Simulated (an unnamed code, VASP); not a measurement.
## PtS: VASP beside the unnamed code

```
Pt S
1.0
     0.00000    2.89541    2.89541
     2.89541    0.00000    2.89541
     2.89541    2.89541    0.00000
Pt S
1 1
Direct
  0.00000 0.00000 0.00000
  0.25000 0.25000 0.25000
```

The cell comes from a database or a generator and needn't be the stable form of this composition.

Alike in both runs: task single point; functional r2SCAN; k mesh 6 × 6 × 6; occupations gaussian, width 0.05 eV; collinear spin, ferromagnetic start; fixed moment 3 μB.

|  | VASP | unnamed code |
| --- | --- | --- |
| version | VASP 6.6.1 | unnamed code |
| potentials or method | VASP PAW PBE potentials, release 64 (Pt, S) | unnamed-code PAW |
| plane-wave cutoff (eV) | 520 | 500 |
| valence electrons in the cell | 16 | 24 |

```csv
,VASP,unnamed code,unnamed code less VASP
gap on the k mesh at the Fermi level (eV),none,none,-
pressure (GPa),-3.9,-3.8,+0.09
net moment per atom (μB),1.50,1.50,0.000
size of the moment on the site where the two differ most (μB),1.64,1.40,-0.238
```

Site moments also hang on the region over which each program counts them. A gap of «none» marks a metal or a gap that the smearing closes. The two sets of potentials don't hold the same shells in valence.

Caveats: the total moment is fixed, so each spin has its own Fermi level; the moment is held away from its start (VASP); the PAW data sets were made with another functional, which shifts forces and pressure a little (VASP); the magnetic or orbital state may not be the lowest (unnamed code); the PAW data sets come from PBE, with cores solved anew for the run's functional, which leaves a small shift of forces and pressure (unnamed code); the thresholds are loose for stress (unnamed code). Spin-orbit coupling is left out, which matters for the levels of Pt.

How long it took:

|  | VASP | unnamed code |
| --- | --- | --- |
| wall time | not given | 6.6 s |
| run on | 1 core | 2 threads |
| processor | Intel Xeon Platinum 8559C (Emerald Rapids) | Arm Neoverse V1 |
| launch command | `mpirun -np 1 vasp_std > vasp.out` | `dft run input.yaml --threads 2 --pin off --max-ram 5632MiB --backend cpu --events-out ev --progress --plain --runs-dir out` |

Each run was timed once on a host shared with other jobs, which can slow it. A time includes anything else that the run computed. The unnamed code was a development build.
